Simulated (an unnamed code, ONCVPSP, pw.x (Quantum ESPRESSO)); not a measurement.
# From atom to crystal: ONCV potential for molybdenum (Mo)

Mo (Z = 42), optimised norm-conserving Vanderbilt (ONCV), made with ONCVPSP 4.0.1.1 (patched build) (PBE, scalar-relativistic). Core [Ar] 3d10, reference 4s2 4p6 4d5 5s1. Waves: 4s+5s: rc 2.00 bohr, ncon 3, nbas 7, qcut 7.1 1/bohr, 2 projectors; 4p: rc 1.55 bohr, ncon 4, nbas 8, qcut 7.8 1/bohr, 3 projectors, debl 0.5 Ha; 4d: rc 2.20 bohr, ncon 4, nbas 9, qcut 5.7 1/bohr, 3 projectors, debl 1.2 Ha. Local part: polynomial inside 1.50 bohr (lpopt 5, dvloc0 3 Ha). Core correction: Teter function, fcfact 5.25, rcfact 1.65.

In the p channel the program set the typed energies aside and used -1.414, 0.250, 0.750 Ha.

Crystal test: bcc Mo in pw.x 7.5, no spin, 15³ k-points, Fermi–Dirac smearing 0.01 Ry, cutoffs 65/260 Ry. The lattice is a test structure that the element need not adopt, and mesh and smearing are coarse.

pw.x input:

```
&control
  calculation='scf', prefix='x', pseudo_dir='./', outdir='./tmp', tstress=.true., disk_io='low'
/
&system
  ibrav=0, nat=1, ntyp=1, ecutwfc=65, ecutrho=260, nbnd=15,
  occupations='smearing', smearing='fd', degauss=0.01
/
&electrons
  conv_thr=1e-09, mixing_beta=0.4, electron_maxstep=70
/
ATOMIC_SPECIES
Mo 1.0 Mo.UPF
CELL_PARAMETERS angstrom
  -1.58082582 1.58082582 1.58082582
  1.58082582 -1.58082582 1.58082582
  1.58082582 1.58082582 -1.58082582
ATOMIC_POSITIONS crystal
Mo 0.0000 0.0000 0.0000
K_POINTS automatic
15 15 15 0 0 0
```

```bash
pw.x < Mo.scf.in > Mo.scf.out
```

Question: How does the run end?

Answer: It converges; the pressure is 1.26 GPa against -0.00 GPa from all-electron LAPW.  The log shows:

```
     number of Kohn-Sham states=           15
     kinetic-energy cutoff     =      65.0000  Ry
     charge density cutoff     =     260.0000  Ry
     scf convergence threshold =      1.0E-09
     Exchange-correlation= PBE
     number of k points=   120  Fermi-Dirac smearing, width (Ry)=  0.0100
     iteration #  1     ecut=    65.00 Ry     beta= 0.40
     total energy              =    -152.76666141 Ry
     estimated scf accuracy    <       0.12352468 Ry
     iteration #  2     ecut=    65.00 Ry     beta= 0.40
     total energy              =    -152.77254068 Ry
     estimated scf accuracy    <       0.01338850 Ry
     iteration #  3     ecut=    65.00 Ry     beta= 0.40
     total energy              =    -152.77398125 Ry
     estimated scf accuracy    <       0.00101496 Ry
     iteration #  4     ecut=    65.00 Ry     beta= 0.40
     total energy              =    -152.77403411 Ry
     estimated scf accuracy    <       0.00002942 Ry
     iteration #  5     ecut=    65.00 Ry     beta= 0.40
     total energy              =    -152.77403804 Ry
     estimated scf accuracy    <       0.00000182 Ry
     iteration #  6     ecut=    65.00 Ry     beta= 0.40
     total energy              =    -152.77403834 Ry
     estimated scf accuracy    <       0.00000002 Ry
     iteration #  7     ecut=    65.00 Ry     beta= 0.40
     total energy              =    -152.77403833 Ry
     estimated scf accuracy    <       0.00000001 Ry
     iteration #  8     ecut=    65.00 Ry     beta= 0.40
     the Fermi energy is    21.0740 ev
!    total energy              =    -152.77403834 Ry
     estimated scf accuracy    <          8.8E-11 Ry
     smearing contrib. (-TS)   =      -0.00303141 Ry
     The total energy is F=E-TS. E is the sum of the following terms:
     one-electron contribution =     -16.60484440 Ry
     hartree contribution      =      18.02749388 Ry
     xc contribution           =     -34.80773832 Ry
     ewald contribution        =    -119.38591809 Ry
     convergence has been achieved in   8 iterations
          total   stress  (Ry/bohr**3)                   (kbar)     P=       12.58
```

Timing: one of the runs behind this, made with ONCVPSP, took 7.2 s on one thread of Arm Neoverse N1. Launch command: `oncvpsp.x < Mo.dat > Mo.out`. The host was shared with other jobs, which can slow a run.
